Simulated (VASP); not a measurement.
# Rh (an interface model) in VASP: a series of runs, part 2 of 2

VASP 6.6.1. The steps go on from the part before.

**3. Single point, PBE**

The input, INCAR:

```
SYSTEM = Rh
PREC = Accurate
ENCUT = 700
EDIFF = 1E-6
ISMEAR = 1
SIGMA = 0.1
LREAL = .FALSE.
LASPH = .TRUE.
NELM = 100
ALGO = Fast
ISIF = 2
LWAVE = .FALSE.
LCHARG = .FALSE.
GGA = PE
KPAR = 2
```

The input, KPOINTS:

```
regular mesh
0
G
  20 20 7
  0 0 0
```

The input, POSCAR:

```
Rh                                      
1.0
    2.7081765100      0.0000000000      0.0000000000
   -1.3540882600      2.3453496800      0.0000000000
    0.0000000000      0.0000000000     11.0563000422
  Rh            
     5
Direct
     0.0000000000000000    0.0000000000000000    0.0006918367741446
     0.3333330000000032    0.6666669999999968    0.2003759950434270
     0.6666669999999968    0.3333330000000032    0.4000001499999968
     1.0000000000000000    0.0000000000000000    0.5996242949565729
     0.3333330000000032    0.6666669999999968    0.7993084532258552
```

Potentials or basis: VASP PAW PBE potentials, release 64 (Rh_pv).

Run with:

```bash
$ cat potpaw_PBE.64/Rh_pv/POTCAR > POTCAR
$ mpirun -np 2 vasp_std > vasp.out
```

OUTCAR:

```text
SYSTEM = Rh
   PREC = Accurate
   ENCUT = 700
   EDIFF = 1E-6
   ISMEAR = 1
   LREAL = .FALSE.
   LASPH = .TRUE.
   NELM = 100
   ISIF = 2
   GGA = PE

 ion  position               nearest neighbor table
   1  0.000  0.000  0.001-   2 2.71   2 2.71   2 2.71   5 2.72   5 2.72   5 2.72
   2  0.333  0.667  0.200-   3 2.70   3 2.70   3 2.70   1 2.71   1 2.71   1 2.71
   3  0.667  0.333  0.400-   4 2.70   2 2.70   2 2.70   4 2.70   4 2.70   2 2.70
   4  0.000  0.000  0.600-   3 2.70   3 2.70   3 2.70   5 2.71   5 2.71   5 2.71
   5  0.333  0.667  0.799-   4 2.71   4 2.71   4 2.71   1 2.72   1 2.72   1 2.72

  LATTYP: Found a hexagonal cell.
 ALAT       =     2.7081765100
 C/A-ratio  =     4.0825625661

  Lattice vectors:

 A1 = (   2.7081765100,   0.0000000000,   0.0000000000)
 A2 = (  -1.3540882600,   2.3453496800,   0.0000000000)
 A3 = (   0.0000000000,   0.0000000000,  11.0563000422)

Analysis of symmetry for initial positions (statically):
=====================================================================
 Subroutine PRICEL returns:
 Original cell was already a primitive cell.

 Routine SETGRP: Setting up the symmetry group for a
 hexagonal supercell.

 Subroutine GETGRP returns: Found 12 space group operations
 (whereof  6 operations were pure point group operations)
 out of a pool of 24 trial point group operations.

The static configuration has the point symmetry C_3v.
 The point group associated with its full space group is D_3d.

Analysis of symmetry for dynamics (positions and initial velocities):
=====================================================================
 Subroutine PRICEL returns:
 Original cell was already a primitive cell.

 Routine SETGRP: Setting up the symmetry group for a
 hexagonal supercell.

 Subroutine GETGRP returns: Found 12 space group operations
 (whereof  6 operations were pure point group operations)
 out of a pool of 24 trial point group operations.

The dynamic configuration has the point symmetry C_3v.
 The point group associated with its full space group is D_3d.

 Subroutine INISYM returns: Found 12 space group operations
 (whereof  6 operations are pure point group operations),
 and found     1 'primitive' translations

----------------------------------------------------------------------------------------

                                     Primitive cell

  volume of cell :      70.2254

  direct lattice vectors                    reciprocal lattice vectors
     2.708176510  0.000000000  0.000000000     0.369252150  0.213187827  0.000000000
    -1.354088260  2.345349680  0.000000000     0.000000000  0.426375652  0.000000000
     0.000000000  0.000000000 11.056300042     0.000000000  0.000000000  0.090446171

  length of vectors
     2.708176510  2.708176534 11.056300042     0.426375656  0.426375652  0.090446171

  position of ions in fractional coordinates (direct lattice)
     0.000000000  0.000000000  0.000691837
     0.333333000  0.666667000  0.200375995
     0.666667000  0.333333000  0.400000150
     0.000000000  0.000000000  0.599624295
     0.333333000  0.666667000  0.799308453

  ion indices of the primitive-cell ions
   primitive index   ion index
[... 31 lines left out ...]

 Following reciprocal coordinates:
            Coordinates               Weight
  0.000000  0.000000  0.000000      1.000000
  0.050000 -0.000000  0.000000      6.000000
  0.100000 -0.000000  0.000000      6.000000
  0.150000 -0.000000  0.000000      6.000000
  0.200000 -0.000000  0.000000      6.000000
  0.250000 -0.000000  0.000000      6.000000
[... 16 lines left out ...]
  0.200000  0.100000  0.000000     12.000000
  0.250000  0.100000  0.000000     12.000000
 [... further k-points ...]
   k-points           NKPTS =    275   k-points in BZ     NKDIM =    275   number of bands    NBANDS=     45
   number of dos      NEDOS =    301   number of ions     NIONS =      5
   total plane-waves  NPLWV =  55296
   dimension x,y,z NGX =    24 NGY =   24 NGZ =   96
   dimension x,y,z NGXF=    48 NGYF=   48 NGZF=  192
   ions per type =               5
   NGX,Y,Z   is equivalent  to a cutoff of  14.73, 14.73, 14.43 a.u.
   NGXF,Y,Z  is equivalent  to a cutoff of  29.47, 29.47, 28.87 a.u.
 SYSTEM =  Rh
   PREC   = accura    normal or accurate (medium, high low for compatibility)
   ISTART =      0    job   : 0-new  1-cont  2-samecut
   ICHARG =      2    charge: 1-file 2-atom 10-const
   ISPIN  =      1    spin polarized calculation?
   LNONCOLLINEAR =      F non collinear calculations
   LSORBIT =      F    spin-orbit coupling
   LASPH  =      T    aspherical Exc in radial PAW
   ENCUT  =  700.0 eV  51.45 Ry    7.17 a.u.   5.84  5.84 23.85*2*pi/ulx,y,z
   NELM   =    100;   NELMIN=  2; NELMDL= -5     # of ELM steps
   EDIFF  = 0.1E-05   stopping-criterion for ELM
   LREAL  =      F    real-space projection
   EDIFFG = 0.1E-04   stopping-criterion for IOM
   NSW    =      0    number of steps for IOM
   IBRION =     -1    ionic relax: 0-MD 1-quasi-New 2-CG
   NFREE  =      0    steps in history (QN), initial steepest desc. (CG)
   ISIF   =      2    stress and relaxation
   ISYM   =      2    0-nonsym 1-usesym 2-fastsym
   POTIM  = 0.5000    time-step for ionic-motion
   TEBEG  =    0.0;   TEEND  =   0.0 temperature during run
   PSTRESS=    0.0 pullay stress
   NELECT =      75.0000    total number of electrons
   NUPDOWN=      -1.0000    fix difference up-down
   EMIN   =  10.00;   EMAX   =-10.00  energy-range for DOS
   EFERMI =   0.00;   METHOD = LEGACY
   ISMEAR =     1;   SIGMA  =   0.10  broadening in eV -4-tet -1-fermi 0-gaus
   EFERMI_NEDOS =   21; number of points for ismear=-14 and -15
   IALGO  =     68    algorithm
   IMIX   =      4    mixing-type and parameters
     AMIX     =   0.40;   BMIX     =  1.00
     AMIX_MAG =   1.60;   BMIX_MAG =  1.00
  volume/ion in A,a.u.               =      14.05        94.78
  Fermi-wavevector in a.u.,A,eV,Ry     =   1.673390  3.162248 38.099490  2.800234
  Thomas-Fermi vector in A             =   2.758370
   LORBIT       =      0    0 simple, 1 ext, 2 COOP (PROOUT), +10 PAW based schemes
   GGA     = PE    functional components
   LHFCALC =     F    Hartree Fock is set to
   AEXX    =    0.0000 exact exchange contribution
   IVDW    =     0    specifies the selected vdW correction
   LEPSILON=     F    determine dielectric tensor
   LRPA    =     F    only Hartree local field effects (RPA)
 non-spin polarized calculation
 RMM-DIIS sequential band-by-band and
 Methfessel and Paxton  Order N= 1 SIGMA  =   0.10
  energy-cutoff  :      700.00
  volume of cell :       70.23
 maximum number of plane-waves:      2984
   NGX = 11   NGY = 11   NGZ = 47

 number of electron      74.9999992 magnetization

 Free energy of the ion-electron system (eV)
  ---------------------------------------------------
  ext. energy  EPLUGINS =         0.00000000
  ---------------------------------------------------
  free energy    TOTEN  =       -36.21687561 eV

  energy without entropy =      -36.21748157  energy(sigma->0) =      -36.21707760

 E-fermi :  11.5419     XC(G=0): -13.8936

 val. band max:       11.5402630478   @ k =  -0.1500   0.3500   0.1429
 cond. band min:      11.5436093869   @ k =   0.3500   0.2000   0.4286
 fundamental gap:      0.0033463390
 Fermi energy:        11.5419492895

 k-point     1 :       0.0000    0.0000    0.0000
  band No.  band energies     occupation
      1     -35.4487      2.00000
      2     -35.4318      2.00000
      3     -35.0644      2.00000
      4     -35.0620      2.00000
      5     -34.9097      2.00000
      6     -34.9097      2.00000
[... 1141 lines left out ...]
     44      16.3774      0.00000
     45      16.6914      0.00000

 [... further k-points ...]

------------------------ aborting loop because EDIFF is reached ----------------------------------------

  FORCE on cell =-STRESS in cart. coord.  units (eV):
  Direction    XX          YY          ZZ          XY          YZ          ZX
  --------------------------------------------------------------------------------------
  -------------------------------------------------------------------------------------
  Total        0.2269502      0.2269502      0.0236512     -0.0000000      0.0000000      0.0000000
  in kB        5.1778175      5.1778176      0.5395962     -0.0000000      0.0000000      0.0000000
  external PRESSURE =       3.6317438 kB  Pullay stress =       0.0000000 kB

 VOLUME and BASIS-vectors are now :
 -----------------------------------------------------------------------------
  energy-cutoff  :      700.00
  volume of cell :       70.23
      direct lattice vectors                 reciprocal lattice vectors
     2.708176510  0.000000000  0.000000000     0.369252150  0.213187827  0.000000000
    -1.354088260  2.345349680  0.000000000     0.000000000  0.426375652  0.000000000
     0.000000000  0.000000000 11.056300042     0.000000000  0.000000000  0.090446171

 POSITION                                       TOTAL-FORCE (eV/Angst)
 -----------------------------------------------------------------------------------
      0.00000      0.00000      0.00765        -0.000000      0.000000      0.002231
     -0.00000      1.56357      2.21542         0.000000      0.000000     -0.004203
      1.35409      0.78178      4.42252        -0.000000      0.000000      0.000000
      0.00000      0.00000      6.62963        -0.000000     -0.000000      0.004203
     -0.00000      1.56357      8.83739         0.000000     -0.000000     -0.002231
 -----------------------------------------------------------------------------------
    total drift:                                0.001367     -0.000789      0.000113

  FREE ENERGIE OF THE ION-ELECTRON SYSTEM (eV)
  ---------------------------------------------------
  free  energy   TOTEN  =       -36.2168756104 eV

  energy  without entropy=      -36.2174815721  energy(sigma->0) =      -36.21707760
```

Run time: 7.5 min. Hardware: 2 MPI ranks of Intel Xeon Platinum 8259CL at 2.50GHz (Skylake/Cascade Lake), shared host; peak memory 0.9 GiB.

Results:

```yaml
Free_energy: -36.2169 eV
Pressure: 0.4 GPa
Largest_force: 0.004 eV/Å
Band_gap_on_the_k_mesh: none (metal or under the smearing width)
```

Forces in eV/Å, atoms in the order of the input:
```
Rh   0.000  0.000  0.002
Rh   0.000  0.000 -0.004
Rh   0.000  0.000  0.000
Rh   0.000  0.000  0.004
Rh   0.000  0.000 -0.002
```

Stress tensor (GPa, compression positive):
```
0.52 0.00 0.00
0.00 0.52 0.00
0.00 0.00 0.05
```
